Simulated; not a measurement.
A trial cell of Be2Se, before relaxation:

Space group Pnma (No. 62). a = 6.200 Å, b = 3.700 Å, c = 7.100 Å, α = 90.00°, β = 90.00°, γ = 90.00°
| atom | site | symmetry | x | y | z |
| --- | --- | --- | --- | --- | --- |
| Be | 4c | .m. | 0.6500 | 0.2500 | 0.4300 |
| Be | 4c | .m. | 0.4800 | 0.7500 | 0.1800 |
| Se | 4c | .m. | 0.7500 | 0.7500 | 0.6100 |

Level of theory: DFT PBE, scalar-relativistic, plane waves, PAW. Cutoff 420 eV, Gaussian smearing, Γ-centred meshes. Cell and atoms relax first on a coarse mesh, the cell is then made exact in the group found at 0.06 to 0.08 Å, and last on a converged mesh; the steps can't lower the symmetry of their start. No spin polarisation.

A guess keeps its type if space group and coordination stay and the shape of the cell changes little (axis ratios within about 15 %, angles within 6°); the volume may change.

Problem. Will the relaxed cell still be of the starting type?

Solution. It doesn't keep its type. The symmetry stays Pnma (No. 62). The volume per atom grows by 4.9 %, from 13.6 to 14.2 Å³. The shortest distance goes from 2.33 Å (Be–Se) to 2.14 Å (Be–Be). Counting neighbours within 15 % of an atom's shortest distance, the start has Be 4/9, Se 7 and the end Be 6/7, Se 5. In detail, at the end Be on its first site has 5 Be at 2.14–2.28 Å and 2 Se at 2.38–2.39 Å; Be on its second site is surrounded by 3 Be at 2.21–2.28 Å and 3 Se at 2.28–2.33 Å; Se is surrounded by 5 Be at 2.28–2.39 Å.

```xyz
12
Lattice="7.6991 0.0000 0.0000 0.0000 3.7584 0.0000 0.0000 0.0000 5.9064" Properties=species:S:1:pos:R:3 pbc="T T T"
Be    3.6784    0.9396    2.4707
Be    0.1712    2.8188    5.4239
Be    4.0207    2.8188    3.4357
Be    7.5279    0.9396    0.4825
Be    4.0146    2.8188    1.2290
Be    0.1650    2.8188    1.7242
Be    3.6845    0.9396    4.6774
Be    7.5341    0.9396    4.1822
Se    6.4060    2.8188    3.5451
Se    5.1426    0.9396    0.5919
Se    1.2931    0.9396    2.3613
Se    2.5565    2.8188    5.3145
```

The zero of energy is the elements' standard structures at the same level; no fitted shifts are applied.

Problem. At what energy does it end?

Solution. −0.09 eV/atom.

The last run used a 4×8×6 mesh (in the run's order of axes) for its 12-atom cell and Gaussian smearing of 0.10 eV. The reference form of Se is held partly by dispersion forces, which this level lacks. A later test with randomly moved atoms came back to the same energy, though modes that don't fit the test's cell weren't probed. Another cell of the same search, in P-4m2, lies 39 meV/atom lower, so this cell isn't the stable form at this level.

In counts of neighbours, a slash parts the counts of unlike sites.

Run times: 3 of the runs behind this (PBE cell relaxation; inputs of 9 to 12 atoms) needed 1.8 to 3.8 min of wall time each, on one thread of Arm Neoverse V2. Launch command: `dft run input.yaml --threads 1 --pin off --max-ram 2560MiB --backend cpu --events-out ev --progress --plain --runs-dir out`. The hosts were shared with other jobs. The program was a development build.
